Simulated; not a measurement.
Method: DFT PBE, scalar-relativistic, plane waves, PAW. All cells share a 420 eV cutoff and Γ-centred k meshes spaced about 0.3 Å⁻¹ or finer (0.25 for metals, 2π included). These runs have no spin polarisation.

Temperature and zero-point effects are left out.

Compare these two cells of Rb₂BrF₃, each relaxed at this level.

1.

Space group R-3m:H (No. 166). a = 7.172 Å, b = 7.172 Å, c = 14.180 Å, α = 90.00°, β = 90.00°, γ = 120.00°
```csv
atom,site,symmetry,x,y,z
Rb,6c,3m,0.3333,0.6667,0.9909
Br,3a,-3m,0.0000,0.0000,0.0000
F,6c,3m,0.3333,0.6667,0.8054
F,3b,-3m,0.3333,0.6667,0.1667
```

2.

Space group Pmm2 (No. 25). a = 3.742 Å, b = 4.124 Å, c = 9.836 Å, α = 90.00°, β = 90.00°, γ = 90.00°
```
atom  site  symmetry       x       y       z
  Rb    1b       mm2  0.0000  0.5000  0.8906
  Rb    1a       mm2  0.0000  0.0000  0.5650
  Br    1d       mm2  0.5000  0.5000  0.2475
   F    1c       mm2  0.5000  0.0000  0.8962
   F    1c       mm2  0.5000  0.0000  0.2841
   F    1d       mm2  0.5000  0.5000  0.6166
```

Question: Which form is favoured at zero pressure, and by what margin per atom?

Answer: Cell 1 is lower, by 11 meV/atom. Cell 1 has space group R-3m (No. 166), 35.1 Å³/atom and a gap of 3.57 eV on its mesh; cell 2 has space group Pmm2 (No. 25), 25.3 Å³/atom and no gap. Counting Br or F atoms around Rb (for each partner element, those within 1.25 times its shortest distance or 1.15 times the sum of covalent radii, where it is the nearest in units of that sum or under 1.3; a plus sign parts groups by distance over the sum of covalent radii; a slash parts the counts of unlike sites), cell 1 has Rb 2+4 and cell 2 has Rb 4+4/4+6. The lower one is the more open, so pressure narrows the difference. In cell 1, Rb has 2 F at 2.49–2.63 Å, 3 Br at 4.14 Å, 3 Rb at 4.15 Å, 3 F at 4.53 Å and 1 Br at 4.60 Å; around Br lie 2 F at 1.97 Å; F on a site of symmetry 3m has 1 Br at 1.97 Å and 1 Rb at 2.63 Å; 1 more site not described. In cell 2, around Rb on its first site lie 4 F at 2.79 Å, 2 F at 3.28 Å, 4 Rb at 3.74–3.81 Å and 2 Br at 3.98 Å; around Br lie 2 F at 2.09 Å; F on its first site is surrounded by 4 Rb at 2.79 Å; 3 more sites not described. Both come from trial cells of a structure search, whose lowest cell (Immm, 23.8 Å³/atom) lies 16 meV/atom below the lower of the two.

For metals, differences of a few meV/atom aren't resolved. Kohn–Sham gaps at this level usually fall short of measured ones. A magnetic state wasn't ruled out in cells without spin, among them Pmm2. Trial moments fell under 0.15 μB along the way in Pmm2; another start might hold them. Cells relaxed within their symmetry can be saddle points. Some candidate types were left out of the draw beforehand, so a known form may be missing.

Wall time of the runs with 6 atoms in the input, where recorded: PBE single point (2 runs), 59 to 60 s each on one thread; PBE cell relaxation (3 runs), 26 s to 2.4 min each on 1 to 4 threads. They ran on Arm Neoverse V1. Launch command of the longest: `dft run input.yaml --threads 4 --pin off --max-ram 10240MiB --backend cpu --events-out ev --progress --plain --runs-dir out`. The times give a sense of scale, and aren't a controlled comparison. The hosts were shared with other jobs. The program was a development build.
